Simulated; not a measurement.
Relaxed sheet of TaO₂ (a trial structure of the 1T type), cell area A = 7.946 Å²:

```
Ta O
1.0
     3.02906    0.00000    0.00000
    -1.51453    2.62325    0.00000
     0.00000    0.00000   32.00000
Ta O
1 2
Cartesian
  0.0000 0.0000 16.0000
  0.0000 1.7488 17.1268
  1.5145 0.8744 14.8732
```

All numbers below come from an electronic-structure code, DFT PBE+D3(BJ), scalar-relativistic, plane waves, PAW. Plane waves to 420 eV, a k mesh through Γ of 15×15×1 on the computed 3-atom cell and Gaussian smearing (0.10 eV); no spin polarisation. No periodic images along c.

Under biaxial strain, atoms relaxed, stress positive in compression; ΔE is the free energy at this smearing, of which the stress is the derivative:

```
strain (%)  σxx (N/m)  σyy (N/m)  ΔE (meV/cell) thickness (Å)
        -2      4.207      4.207          39.38          2.316
        +2     -3.281     -3.281          34.64          2.185
```

Question: Which in-plane elastic constants follow from the stresses?

Answer: With εxx = εyy = ε the tension along x is (C11 + C12)ε. The central difference gives C11 + C12 = (4.207 − (-3.281))/0.04 = 187.2 N/m and C22 + C12 = 187.2 N/m. The layer modulus for a change of area, (C11 + C22 + 2C12)/4, is 93.6 N/m.

Question: Do the energies agree?

Answer: The second difference [ΔE(−ε) + ΔE(+ε)]/(A·ε²) = (39.38 + 34.64) meV/(7.946 Å² × 0.0004) × 16.02 N/m per eV/Å² = 373.1 N/m should equal C11 + C22 + 2C12 = 374.4 N/m; they differ by 0.4 %, so the two routes agree. The stress in compression and in tension differ in size because of the third-order constants.

Question: The unstrained thickness between the outer atoms is 2.254 Å. How does it respond?

Answer: d ln t/dε = (2.185 − 2.316)/(2.254 × 0.04) = -1.45: the sheet thins as it is stretched, as its bonds turn towards the plane.

Spin polarisation was left out, and a magnetic state may lie lower.

The sheet resists a change of area through both the stretching of its Ta–O bonds and the bending of its O–Ta–O angles. The thickness response of -1.45 is weaker than rigid bonds would give in this geometry, so the bonds lengthen under tension as well as tilt, though proportionally much less than the lattice does. This suggests that the strong, polar Ta–O bonds leave much of the strain to the softer angles. The larger stress in compression is the usual anharmonic behaviour, as short-range repulsion steepens while stretched bonds weaken. The equality of σxx and σyy follows from the threefold symmetry and is no separate test of the elastic constants. Equal biaxial strain fixes only the sum of C11 and C12, so it gives neither the in-plane Poisson ratio nor the shear stiffness, and the positive layer modulus doesn't exclude a charge-density-wave distortion in a larger cell, a real possibility for a formally d¹ layer of this type.

Wall times with 3 atoms in the input, where recorded: PBE+D3(BJ) relaxation (5 runs), 29 to 42 s each on one thread (processor not recorded); PBE+D3(BJ) cell relaxation, 72 s on one thread of Intel Xeon Platinum 8259CL (Skylake/Cascade Lake). Launch command of the longest: `dft run input.yaml --threads 1 --pin off --max-ram 2560MiB --backend cpu --events-out ev --progress --plain --runs-dir out`. The times give a sense of scale, and aren't a controlled comparison. Some hosts were shared with other jobs. The program was a development build.
